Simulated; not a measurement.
**HfSiSe, a cell with a point defect**

```yaml
crystal:
  lattice:
    - [3.69821, -0.00699, -0.06672]
    - [-0.00699, 3.55234, -0.04245]
    - [-0.15293, -0.09730, 8.24654]
  atoms:
    - { symbol: Hf, position: [0.98620, 0.51976, 0.26604] }
    - { symbol: Si, position: [0.48589, 0.00245, 0.74504] }
    - { symbol: Si, position: [0.01766, 0.00989, 0.99350] }
    - { symbol: Hf, position: [0.48587, 0.49820, 0.99697] }
    - { symbol: Se, position: [0.99888, 0.51850, 0.61521] }
    - { symbol: Se, position: [0.51443, 0.01962, 0.38033] }
```

Single point with PBE, no spin polarisation. Cutoff 420 eV, PAW datasets, 5×5×3 (shifted by 0.5, 0, 0.5 steps) k mesh, fermi-dirac filling (width 0.1 eV).

**Forces.** The largest is on Hf4: 2.18 eV/Å, components (1.30, 0.42, -1.69). It makes 124° with the line to a nearest neighbour, Si3 at 2.45 Å.
**Electronic structure.** It is a metal, with about 3.1 states/eV a cell as the mean within 0.25 eV of the Fermi level, mostly Hf d (51 %), Se p (19 %) and Si p (17 %).
**Formation energy.** -0.15 eV an atom against the elements' usual phases (free molecules for gases, crystals otherwise, with no correction for O₂ or N₂), so it is bound against them; other compounds may still compete. Relaxing would lower it.
**Stress.** The pressure is 11.1 GPa (compression positive), so with the atoms held at these fractions the cell would first expand; the forces are large, so a full relaxation may end otherwise. The principal stresses 8.6, 10.8, 13.9 GPa differ, so its shape would change too.

Origin: a cell with a point defect, so it need not be a known compound. Caveats: many states at the Fermi level without spin polarisation, so a magnetic state may lie lower; the k mesh is coarse if the cell is a metal; atoms or cell far from equilibrium.

Cost: the run behind this (6 atoms in its input) took 15 s of wall time on 2 threads (processor not recorded). The program was a development build.
